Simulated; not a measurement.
# V, fcc: geometry optimisation

Theory: DFT, revPBE, plane waves (420 eV) with PAW, scalar-relativistic. (PAW data from PBE, frozen cores regenerated.)

k-point mesh 14×14×14, Fermi-Dirac smearing 0.1 eV, no spin polarisation. Cell and atoms relax.

Starting structure:

```yaml
crystal:
  lattice:
    - [0.00000, 1.90500, 1.90500]
    - [1.90500, 0.00000, 1.90500]
    - [1.90500, 1.90500, 0.00000]
  atoms:
    - { symbol: V, position: [0.00000, 0.00000, 0.00000] }
```

Problem. What cell does the relaxation end in?

Solution. Fm-3m with a = 3.841 Å; 14.16 Å³ per atom against 13.83 at the start (2.4 %).

Problem. How much energy does the relaxation gain?

Solution. 4.3 meV per atom.

Path of the relaxation (the plane waves are chosen anew near the end, which can shift the energy a little):

| step | E − E(final) (meV/atom) | V (Å³/atom) | P (GPa) | max force (eV/Å) |
| --- | --- | --- | --- | --- |
| 0 | 4.34 | 13.827 | 4.23 | 0.000 |
| 1 | 0.38 | 14.223 | -0.72 | 0.000 |
| 2 | 0.20 | 14.164 | -0.02 | 0.000 |
| 3 | 0.00 | 14.164 | -0.02 | 0.000 |

Time and hardware: the revPBE relaxation behind this took 3.1 s (wall time) on 2 threads (processor not recorded). The program was a development build.
